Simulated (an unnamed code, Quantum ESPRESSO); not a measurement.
# honeycomb GaN, layer by layer, part 2 of 7

What does each added layer of honeycomb GaN bring in screening, and what does it do to the gap?

Quantum ESPRESSO 7.5; plane-wave DFT, PBE, PseudoDojo norm-conserving pseudopotentials; geometry by the unnamed code with PAW datasets.

So far. Step 2 (Geometry from the unnamed code, 1 layer): Little changed from the start: no atom moved by 0.005 Å and no cell edge by 0.1 %.

**3. Self-consistent run, 1 layer: no field**

The zero-field run is the reference. tefield and dipfield are on already, so that all runs share k-points and boundary.

Level of this step: plane-wave DFT, PBE, PseudoDojo norm-conserving pseudopotentials (Quantum ESPRESSO 7.5).

n1.f0.in reads:

```
&control
  prefix = 'n1.f0'
  outdir = './out'
  pseudo_dir = './pseudo'
  calculation = 'scf'
  tprnfor = .true.
  tefield = .true.
  dipfield = .true.
/
&system
  ibrav = 0
  nat = 2
  ntyp = 2
  ecutwfc = 72
  ecutrho = 288
  occupations = 'smearing'
  smearing = 'fd'
  degauss = 0.004
  edir = 3
  emaxpos = 0.97
  eopreg = 0.04
  eamp = 0.0
  nbnd = 13
/
&electrons
  conv_thr = 1e-09
  mixing_beta = 0.4
  electron_maxstep = 120
  mixing_mode = 'plain'
/
ATOMIC_SPECIES
  N   14.0070  N.dojo-sr-pbe-0.4.1-standard.upf
  Ga  69.7230  Ga.dojo-sr-pbe-0.4.1-standard.upf
CELL_PARAMETERS angstrom
  3.21113844719661 0.00000000000000 0.00000000000000
  -1.60556922359831 2.78092747034118 0.00000000000000
  0.00000000000000 0.00000000000000 17.00000000000000
ATOMIC_POSITIONS crystal
  N   0.666666666667 0.333333333333 0.500000035870
  Ga  0.333333333333 0.666666666667 0.499999964130
K_POINTS automatic
  12 12 1 0 0 0
```

Started as:

```
$ OMP_NUM_THREADS=1 mpirun -n 4 pw.x -nk 4 -in n1.f0.in > n1.f0.out
```

Log:

```text
Program PWSCF v.7.5 starts
[citation notice left out]

     Parallel version (MPI & OpenMP), running on       4 processor cores
     Number of MPI processes:                 4
     Threads/MPI process:                     1

     MPI processes distributed on     1 nodes
[...]
Current dimensions of program PWSCF are:
     Max number of different atomic species (ntypx) = 10
     Max number of k-points (npk) =  40000
     Max angular momentum in pseudopotentials (lmaxx) =  4
     Presently no symmetry can be used with electric field

     K-points division:     npool     =       4
     Subspace diagonalization in iterative solution of the eigenvalue problem:
     a serial algorithm will be used

     G-vector sticks info
     --------------------
     sticks:   dense  smooth     PW     G-vecs:    dense   smooth      PW
     Sum         745     745    235                84677    84677   14887

     Using Slab Decomposition

     bravais-lattice index     =            0
     lattice parameter (alat)  =       6.0682  a.u.
     unit-cell volume          =    1024.4581 (a.u.)^3
     number of atoms/cell      =            2
     number of atomic types    =            2
     number of electrons       =        18.00
     number of Kohn-Sham states=           13
     kinetic-energy cutoff     =      72.0000  Ry
     charge density cutoff     =     288.0000  Ry
     scf convergence threshold =      1.0E-09
     mixing beta               =       0.4000
     number of iterations used =            8  plain     mixing
     Exchange-correlation= PBE
                           (   1   4   3   4   0   0   0)

     celldm(1)=   6.068172  celldm(2)=   0.000000  celldm(3)=   0.000000
     celldm(4)=   0.000000  celldm(5)=   0.000000  celldm(6)=   0.000000

     crystal axes: (cart. coord. in units of alat)
               a(1) = (   1.000000   0.000000   0.000000 )
               a(2) = (  -0.500000   0.866025   0.000000 )
               a(3) = (   0.000000   0.000000   5.294073 )

     reciprocal axes: (cart. coord. in units 2 pi/alat)
               b(1) = (  1.000000  0.577350 -0.000000 )
               b(2) = (  0.000000  1.154701  0.000000 )
               b(3) = (  0.000000 -0.000000  0.188890 )

     PseudoPot. # 1 for N  read from file:
     ./pseudo/N.dojo-sr-pbe-0.4.1-standard.upf
     Pseudo is Norm-conserving + core correction, Zval =  5.0
     Generated using ONCVPSP code by D. R. Hamann
     Using radial grid of 1058 points,  4 beta functions with:
                l(1) =   0
                l(2) =   0
                l(3) =   1
                l(4) =   1

     PseudoPot. # 2 for Ga read from file:
     ./pseudo/Ga.dojo-sr-pbe-0.4.1-standard.upf
     Pseudo is Norm-conserving + core correction, Zval = 13.0
     Generated using ONCVPSP code by D. R. Hamann
     Using radial grid of 1902 points,  6 beta functions with:
                l(1) =   0
                l(2) =   0
                l(3) =   1
                l(4) =   1
                l(5) =   2
                l(6) =   2

     atomic species   valence    mass     pseudopotential
     N                 5.00    14.00700     N ( 1.00)
     Ga               13.00    69.72300     Ga( 1.00)

     No symmetry found

   Cartesian axes

     site n.     atom                  positions (alat units)
         1        N      tau(   1) = (   0.5000000   0.2886751   2.6470365  )
         2        Ga     tau(   2) = (  -0.0000000   0.5773503   2.6470361  )

     number of k points=    74  Fermi-Dirac smearing, width (Ry)=  0.0040
                       cart. coord. in units 2pi/alat
        k(    1) = (   0.0000000   0.0000000   0.0000000), wk =   0.0138889
        k(    2) = (   0.0000000   0.0962250   0.0000000), wk =   0.0277778
        k(    3) = (   0.0000000   0.1924501   0.0000000), wk =   0.0277778
        k(    4) = (   0.0000000   0.2886751   0.0000000), wk =   0.0277778
        k(    5) = (   0.0000000   0.3849002   0.0000000), wk =   0.0277778
        k(    6) = (   0.0000000   0.4811252   0.0000000), wk =   0.0277778
        k(    7) = (   0.0000000  -0.5773503   0.0000000), wk =   0.0138889
        k(    8) = (   0.0833333   0.0481125   0.0000000), wk =   0.0277778
        k(    9) = (   0.0833333   0.1443376   0.0000000), wk =   0.0277778
        k(   10) = (   0.0833333   0.2405626   0.0000000), wk =   0.0277778
[...]
k(   74) = (  -0.5000000  -0.8660254   0.0000000), wk =   0.0138889

     Dense  grid:    84677 G-vectors     FFT dimensions: (  36,  36, 180)

     Initial potential from superposition of free atoms

     starting charge      17.9973, renormalised to      18.0000

     negative rho (up, down):  5.308E-05 0.000E+00

     Adding external electric field

     Computed dipole along edir(3) :
        Dipole                0.0000 Ry au,          0.0000 Debye
        Dipole field          0.0000 Ry au,

        Potential amp.       -0.0000 Ry
        Total length         30.8403 bohr

     Starting wfcs are   13 randomized atomic wfcs

     Self-consistent Calculation

     iteration #  1     ecut=    72.00 Ry     beta= 0.40
     Davidson diagonalization with overlap
     ethr =  1.00E-02,  avg # of iterations =  6.2

     negative rho (up, down):  2.526E-05 0.000E+00

     Adding external electric field

     Computed dipole along edir(3) :
        Dipole                0.0000 Ry au,          0.0000 Debye
        Dipole field          0.0000 Ry au,

        Potential amp.       -0.0000 Ry
        Total length         30.8403 bohr

     total energy              =    -173.50407534 Ry
     estimated scf accuracy    <       0.77814810 Ry

     iteration #  2     ecut=    72.00 Ry     beta= 0.40
[...]
negative rho (up, down):  1.495E-05 0.000E+00

[...]
Dipole                0.0000 Ry au,          0.0001 Debye
[...]
total energy              =    -173.69947791 Ry
     estimated scf accuracy    <       0.06452118 Ry

     iteration #  3     ecut=    72.00 Ry     beta= 0.40
[...]
negative rho (up, down):  2.853E-05 0.000E+00

[...]
Dipole               -0.0001 Ry au,         -0.0003 Debye
[...]
total energy              =    -173.70682220 Ry
     estimated scf accuracy    <       0.00709941 Ry

     iteration #  4     ecut=    72.00 Ry     beta= 0.40
[...]
Dipole                0.0000 Ry au,          0.0001 Debye
[...]
total energy              =    -173.70737637 Ry
     estimated scf accuracy    <       0.00160448 Ry

     iteration #  5     ecut=    72.00 Ry     beta= 0.40
[...]
negative rho (up, down):  1.210E-07 0.000E+00

[...]
Dipole               -0.0001 Ry au,         -0.0003 Debye
[...]
total energy              =    -173.70737987 Ry
     estimated scf accuracy    <       0.00013185 Ry

     iteration #  6     ecut=    72.00 Ry     beta= 0.40
[...]
Dipole                0.0001 Ry au,          0.0001 Debye
[...]
total energy              =    -173.70740082 Ry
     estimated scf accuracy    <       0.00019707 Ry

     iteration #  7     ecut=    72.00 Ry     beta= 0.40
[...]
Dipole               -0.0001 Ry au,         -0.0001 Debye
[...]
total energy              =    -173.70743334 Ry
     estimated scf accuracy    <       0.00000042 Ry

     iteration #  8     ecut=    72.00 Ry     beta= 0.40
[...]
Dipole                0.0000 Ry au,          0.0000 Debye
[...]
total energy              =    -173.70743369 Ry
     estimated scf accuracy    <       0.00000013 Ry

     iteration #  9     ecut=    72.00 Ry     beta= 0.40
[...]
Dipole               -0.0000 Ry au,         -0.0000 Debye
[...]
total energy              =    -173.70743372 Ry
     estimated scf accuracy    <       0.00000003 Ry

     iteration # 10     ecut=    72.00 Ry     beta= 0.40
[...]
Dipole               -0.0000 Ry au,         -0.0000 Debye
[...]
total energy              =    -173.70743372 Ry
     estimated scf accuracy    <          5.0E-09 Ry

     iteration # 11     ecut=    72.00 Ry     beta= 0.40
[...]
Dipole                0.0000 Ry au,          0.0000 Debye
[...]
End of self-consistent calculation

          k = 0.0000 0.0000 0.0000 ( 10593 PWs)   bands (ev):

   -18.2054 -16.5051 -16.5051 -16.1471 -16.1471 -15.4353  -5.5149  -3.2787
    -3.2787  -0.7654   1.8525   2.1374   3.0196

          k = 0.0000 0.0962 0.0000 ( 10587 PWs)   bands (ev):

   -18.1565 -16.5002 -16.4860 -16.1555 -16.1484 -15.4026  -5.4055  -3.8976
    -3.4190  -0.3123   1.9443   2.3037   3.1839

          k = 0.0000 0.1925 0.0000 ( 10534 PWs)   bands (ev):

   -18.0293 -16.4791 -16.4333 -16.1778 -16.1517 -15.2972  -5.1307  -5.0886
    -3.7810   0.4734   2.1824   2.7636   3.6439

          k = 0.0000 0.2887 0.0000 ( 10580 PWs)   bands (ev):

   -17.8766 -16.4311 -16.3599 -16.2079 -16.1562 -15.0993  -6.4812  -4.6024
    -4.2349   1.2313   2.4085   3.4250   4.2530

          k = 0.0000 0.3849 0.0000 ( 10574 PWs)   bands (ev):

   -17.7556 -16.3635 -16.2841 -16.2370 -16.1606 -14.7998  -7.7316  -4.6530
    -4.0252   1.8607   2.3458   4.1284   4.7791

          k = 0.0000 0.4811 0.0000 ( 10552 PWs)   bands (ev):

   -17.6892 -16.3066 -16.2579 -16.2271 -16.1638 -14.4724  -8.6709  -4.9412
    -3.5083   2.0231   2.2137   4.8008   5.6572

[...]
the Fermi energy is    -1.7942 ev

!    total energy              =    -173.70743372 Ry
     estimated scf accuracy    <          1.9E-10 Ry
     smearing contrib. (-TS)   =      -0.00000000 Ry
     internal energy E=F+TS    =    -173.70743372 Ry

     The total energy is F=E-TS. E is the sum of the following terms:
     one-electron contribution =    -616.53109011 Ry
     hartree contribution      =     316.77176316 Ry
     xc contribution           =     -48.00755512 Ry
     ewald contribution        =     174.05944834 Ry
     electric field correction =       0.00000000 Ry

     convergence has been achieved in  11 iterations

     Forces acting on atoms (cartesian axes, Ry/au):

     atom    1 type  1   force =     0.00000006   -0.00000021    0.00000170
     atom    2 type  2   force =    -0.00000006    0.00000021   -0.00000170

     Total force =     0.000002     Total SCF correction =     0.000003
     SCF correction compared to forces is large: reduce conv_thr to get better values

[...]
=------------------------------------------------------------------------------=
   JOB DONE.
=------------------------------------------------------------------------------=
```

Numbers from this step:

| Item | Value |
| --- | --- |
| free energy | -2363.4100 eV |
| Fermi energy | -1.794 eV |
| dipole along the normal | 0 e·Å |
| valence top, on the run's zero | -2.950 eV |
| conduction bottom, on the run's zero | -0.7654 eV |
| gap by band count | 2.184 eV |

The run needed 11 iterations to bring the estimated error under 1e-09 Ry.

**4. Potential by pp.x, 1 layer**

The vacuum level is read from the electrostatic potential (plot_num = 11), averaged over planes.

n1.f0.pot.in reads:

```
&inputpp
  prefix = 'n1.f0'
  outdir = './out'
  filplot = 'n1.f0.pot.dat'
  plot_num = 11
/
```

Started as:

```
$ OMP_NUM_THREADS=1 mpirun -n 4 pp.x -in n1.f0.pot.in > n1.f0.pot.out
```

Log:

```text
[banner, memory and clock lines left out]
Program POST-PROC v.7.5 starts

          URL

     ./out/n1.f0.save/

     IMPORTANT: XC functional enforced from input :
     Exchange-correlation= PBE
                           (   1   4   3   4   0   0   0)
     Any further DFT definition will be discarded
     Please, verify this is what you really want

     Adding external electric field

     Computed dipole along edir(3) :
        Dipole                0.0000 Ry au,          0.0000 Debye
        Dipole field          0.0000 Ry au,

        Potential amp.       -0.0000 Ry
        Total length         30.8403 bohr

     Calling punch_plot, plot_num =  11

     Adding external electric field

     Computed dipole along edir(3) :
        Dipole                0.0000 Ry au,          0.0000 Debye
        Dipole field          0.0000 Ry au,

        Potential amp.       -0.0000 Ry
        Total length         30.8403 bohr

     Writing data to file  n1.f0.pot.dat
     Message from routine chdens:
     namelist plot not found or invalid, exiting
```

Numbers from this step:

* slope of the potential above: 3.93e-5 eV/Å
* upper vacuum line continued to the top atoms, over the valence top: 5.295 eV
* slope of the potential below: -3.43e-5 eV/Å
* lower vacuum line continued to the bottom atoms, over the valence top: 5.295 eV
* vacuum level at the upper face over the valence top of the mesh: 5.295 eV
* vacuum level at the lower face over the valence top of the mesh: 5.295 eV

Electrostatic potential energy of an electron, with the sawtooth; zero at the highest filled level of the SCF mesh. Potential energy, planar mean against z:

```
z (Å)  potential energy, planar mean (eV)
    0                                5.30
    1                                5.30
    2                                5.30
    3                                5.30
    4                                5.30
    5                                5.29
    6                                5.26
    7                                4.65
    8                               -6.15
    9                               -6.15
   10                                4.65
   11                                5.26
   12                                5.29
   13                                5.30
   14                                5.30
   15                                5.30
   16                                5.30
```

**5. Ground state, 1 layer: field 0.1 V/Å**

eamp is the field in Hartree atomic units (1 a.u. = 51.42 V/Å). With dipfield on, it is the field in the vacuum beside an isolated sheet. The run starts from the density of the one before.

n1.f1.in is the input of step 3 with these lines changed:

```diff
@@ -1,3 +1,3 @@
 &control
-  prefix = 'n1.f0'
+  prefix = 'n1.f1'
   outdir = './out'
@@ -21,3 +21,3 @@
   eopreg = 0.04
-  eamp = 0.0
+  eamp = 0.00194469
   nbnd = 13
@@ -29,2 +29,3 @@
   mixing_mode = 'plain'
+  startingpot = 'file'
 /
```

Started as:

```
$ cp -r out/n1.f0.save out/n1.f1.save
$ OMP_NUM_THREADS=1 mpirun -n 4 pw.x -nk 4 -in n1.f1.in > n1.f1.out
```

Log:

```text
[banner, memory and clock lines left out]
Program PWSCF v.7.5 starts
[...]
number of electrons       =        18.00
     number of Kohn-Sham states=           13
     kinetic-energy cutoff     =      72.0000  Ry
     charge density cutoff     =     288.0000  Ry
[...]
number of k points=    74  Fermi-Dirac smearing, width (Ry)=  0.0040
[...]
Dense  grid:    84677 G-vectors     FFT dimensions: (  36,  36, 180)
     The initial density is read from file :
[...]
Starting wfcs are   13 randomized atomic wfcs
[...]
estimated scf accuracy    <       0.00039843 Ry
[...]
estimated scf accuracy    <       0.00007981 Ry
[...]
estimated scf accuracy    <       0.00000073 Ry
[...]
estimated scf accuracy    <       0.00000019 Ry
[...]
estimated scf accuracy    <          5.7E-09 Ry
[...]
estimated scf accuracy    <          5.4E-09 Ry
[...]
Computed dipole along edir(3) :
        Dipole                0.0240 Ry au,          0.0611 Debye
        Dipole field          0.0003 Ry au,
        E field amplitude [Ha a.u.]:  1.9447E-03
        Potential amp.        0.1018 Ry
        Total length         30.8403 bohr
[...]
the Fermi energy is    -1.7760 ev
!    total energy              =    -173.70748043 Ry
     estimated scf accuracy    <          2.4E-10 Ry
     smearing contrib. (-TS)   =      -0.00000000 Ry
     internal energy E=F+TS    =    -173.70748043 Ry
[...]
one-electron contribution =    -616.53044376 Ry
     hartree contribution      =     316.77115093 Ry
     xc contribution           =     -48.00754952 Ry
     ewald contribution        =     174.05944834 Ry
     electric field correction =      -0.00008643 Ry
     convergence has been achieved in   7 iterations
[...]
Total force =     0.001634     Total SCF correction =     0.000163
[...]
```

Numbers from this step:

```
free energy                          : -2363.4107 eV
Fermi energy                         : -1.776 eV
dipole along the normal              : 0.01272 e·Å
valence top, on the run's zero       : -2.936 eV
conduction bottom, on the run's zero : -0.7529 eV
gap by band count                    : 2.183 eV
```

**6. Electrostatic potential, 1 layer**

n1.f1.pot.in reads:

```
&inputpp
  prefix = 'n1.f1'
  outdir = './out'
  filplot = 'n1.f1.pot.dat'
  plot_num = 11
/
```

Started as:

```
$ OMP_NUM_THREADS=1 mpirun -n 4 pp.x -in n1.f1.pot.in > n1.f1.pot.out
```

Numbers from this step:

| Item | Value |
| --- | --- |
| slope of the potential above | 0.1000 eV/Å |
| upper vacuum line continued to the top atoms, over the valence top | 5.167 eV |
| slope of the potential below | 0.09996 eV/Å |
| lower vacuum line continued to the bottom atoms, over the valence top | 5.425 eV |

The slope in the vacuum is 0.100 eV/Å for an applied 0.10 V/Å, as it should be.

(Part 2 of 7 ends here.)

[Logs are printed without paths, hosts, clocks, repeated set-up lines and the standing remarks that a program may print on its own settings, such as how far it seeks lower states.]

[Hosts, paths, dates, database ids (printed as entryN), source tags and the programs' standing remarks are cut or masked in the printed files.]

[Maps of the electrostatic potential energy from the unnamed code leave out the sawtooth potential of an applied field or a dipole correction, so their vacuum need not be flat; planar profiles and work functions include it.]
